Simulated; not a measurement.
A relaxed cell of SnGe3O4 is given with its symmetry left out. The cell was found from a structure generator's guess, not taken from experiment.

All numbers below come from an electronic-structure code, DFT PBE, scalar-relativistic, plane waves, PAW. Cutoff 420 eV, Γ-centred mesh, Gaussian smearing, no spin polarisation.

```
Sn Ge O
1.0
     5.07667    0.00000    0.00000
    -0.11955    5.66662    0.00000
    -2.46371   -1.95124    5.52121
Sn Ge O
1 3 4
Direct
  0.40756 0.41341 0.74525
  0.69009 0.08329 0.28061
  0.09082 0.58938 0.28179
  0.80822 0.90539 0.70846
  0.91119 0.84787 0.42895
  0.46419 0.66293 0.56207
  0.01164 0.34621 0.42032
  0.61629 0.15151 0.57254
```

The zero of energy is the elements' standard structures at the same level (O₂ as a molecule); no fitted shifts are applied. The references include grey tin.

Task: What space group does it have?

Result: P1 (No. 1). Conventional cell: a = 5.077 Å, b = 5.668 Å, c = 6.353 Å, α = 107.4°, β = 112.8°, γ = 91.2°. Sn is surrounded by 3 O at 2.13–2.17 Å; Ge on its first site has 3 O at 1.91–1.98 Å; around Ge on its second site lie 3 O at 1.94–1.96 Å; O on its first site is surrounded by 3 Ge at 1.94–1.98 Å; 4 more sites not described.

Task: What is its formation energy per atom?

Result: −1.201 eV/atom. A negative formation energy is needed for stability but isn't enough: competing phases decide.

Task: Is it a metal?

Result: No, the gap on the 6×6×6 mesh is 1.33 eV.

The last run used a 6×6×6 mesh for its 8-atom cell and Gaussian smearing of 0.02 eV. Weakly bound directions are ill-defined at this level, which has no dispersion term. Kohn–Sham gaps at this level usually fall short of measured ones. This cell was reached by moving the atoms of another relaxed cell at random and relaxing again, last within the group found; it had no such test of its own.

Wall time of the runs with 8 atoms in the input, where recorded: PBE single point, 43 s; PBE cell relaxation (2 runs), 7.5 to 16 min each. They ran on one thread of Intel Xeon at 2.5 GHz (Skylake/Cascade Lake). Launch command: `dft run input.yaml --threads 1 --pin off --max-ram 2560MiB --backend cpu --events-out ev --progress --plain --runs-dir out`. This isn't a like-for-like benchmark. The hosts were shared, so the times are rough. The program was a development build.
